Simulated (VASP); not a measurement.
Set up this calculation in VASP 6.6.1, as the native input.

```yaml
Task: single point
Functional: r2SCAN
Potentials_or_basis: VASP PAW PBE potentials, release 64 (Rh_pv)
Cutoff: 520 eV
k_mesh: 9 × 9 × 9
Occupations: gaussian, width 0.1 eV
Spin: no spin polarisation
Dipole_correction: no
Further_INCAR_settings: ALGO = Normal; EDIFF = 1e-06; NBANDS = 14
```

Rh:

```
CELL_PARAMETERS angstrom
1.34363 0.77574 2.19411
-1.34363 0.77574 2.19411
0.00000 -1.55149 2.19411
ATOMIC_POSITIONS crystal
Rh 0.00000 0.00000 0.00000
```

The cell was built by a generator and needn't be a form met in nature.

One way to write it, as run:

POSCAR

```
Rh
1.0
    1.3436257464      0.7757426864      2.1941051146
   -1.3436257464      0.7757426864      2.1941051146
    0.0000000000     -1.5514853727      2.1941051147
Rh
1
Direct
    0.0000000000      0.0000000000      0.0000000000
```

INCAR.step1

```
SYSTEM = Rh
ALGO = Normal ; EDIFF = 1E-4
ENCUT = 520 ; GGA = PE
ISMEAR = 0 ; LASPH = .TRUE.
LCHARG = .FALSE. ; LREAL = .FALSE.
LWAVE = .TRUE. ; NBANDS = 14
NELM = 100 ; PREC = Accurate
SIGMA = 0.1
```

INCAR.step2

```
SYSTEM = Rh
ALGO = Normal ; EDIFF = 1E-6
ENCUT = 520 ; ISIF = 2
ISMEAR = 0 ; ISTART = 1
LASPH = .TRUE. ; LCHARG = .FALSE.
LMIXTAU = .TRUE. ; LREAL = .FALSE.
LWAVE = .FALSE. ; METAGGA = R2SCAN
NBANDS = 14 ; NELM = 100
PREC = Accurate ; SIGMA = 0.1
```

KPOINTS

```
k-points
0
G
  9 9 9
  0 0 0
```

Potentials or basis: VASP PAW PBE potentials, release 64 (Rh_pv).

Launch:

```bash
$ cat potpaw_PBE.64/Rh_pv/POTCAR > POTCAR
$ cp INCAR.step1 INCAR
$ mpirun -np 1 vasp_std > vasp.out
$ cp INCAR.step2 INCAR
$ mpirun -np 1 vasp_std > vasp.out
```

It gave:

The pressure is 1.2 GPa. The band gap on the k mesh is none (metal or under the smearing width).

Caveat: the PAW data sets were made with another functional, which shifts forces and pressure a little.

Run time: 20 s on 1 thread of Intel(R) Xeon(R) Platinum 8488C (Sapphire Rapids) (shared host), peak memory 0.13 GiB.
